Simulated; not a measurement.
# Structures of Sb2Pt3: which is lowest?

Plane-wave DFT with scalar-relativistic PAW potentials, cutoff 420 eV, Γ-centred meshes chosen by cell and gap, Gaussian smearing with energies taken to zero width. Every cell was relaxed (cell and atoms) in a run of its own, within the symmetry of its start. Functional: PBE.

Relaxed structures (starts from databases or built by putting these elements on another compound's sites):
A. Pn-3m, 10 atoms in the computed cell, a = 6.150 Å; sites (symmetry × multiplicity) Sb .-3m × 4, Pt -42.m × 6; start: built
B. R32, 5 atoms in the computed cell, a = 6.781 Å, c = 8.122 Å; sites (symmetry × multiplicity) Sb 3. × 6, Pt .2 × 9; start: built
C. P4/mbm, 10 atoms in the computed cell, a = 7.419 Å, c = 3.606 Å; sites (symmetry × multiplicity) Sb m.2m × 4, Pt 4/m.. × 2 + m.2m × 4; start: built

Task: Rank them by energy. Could pressure change the order?

Result:
```tsv
structure	group	E − E(lowest) (meV/atom)	V (Å³/atom)	gap on mesh (eV)
B	R32	0.0	21.56	0.00
A	Pn-3m	271	23.26	0.00
C	P4/mbm	357	19.85	0.00
```

B is lowest, 271 meV/atom under A. C is denser by 1.71 Å³/atom, so pressure favours it: ΔE/ΔV, with ΔE in eV and 1 eV/Å³ = 160.2 GPa, gives about 33 GPa for equal enthalpy if both cells were rigid; at such pressures compression changes ΔV much, so this is a scale only. Other structures may lie lower than all of these, and vibrations aren't counted.

Spin-orbit coupling is left out, which matters for the bands of heavy elements.

Time and hardware: 3 timed runs behind this (PBE cell relaxation; inputs of 5 to 10 atoms) needed 2 to 9.4 min of wall time each, on one thread of Arm Neoverse V2 (where recorded). Launch command: `dft run input.yaml --threads 1 --pin off --max-ram 2560MiB --backend cpu --events-out ev --progress --plain --runs-dir out`. Some hosts were shared, so the times are rough. The program was a development build.
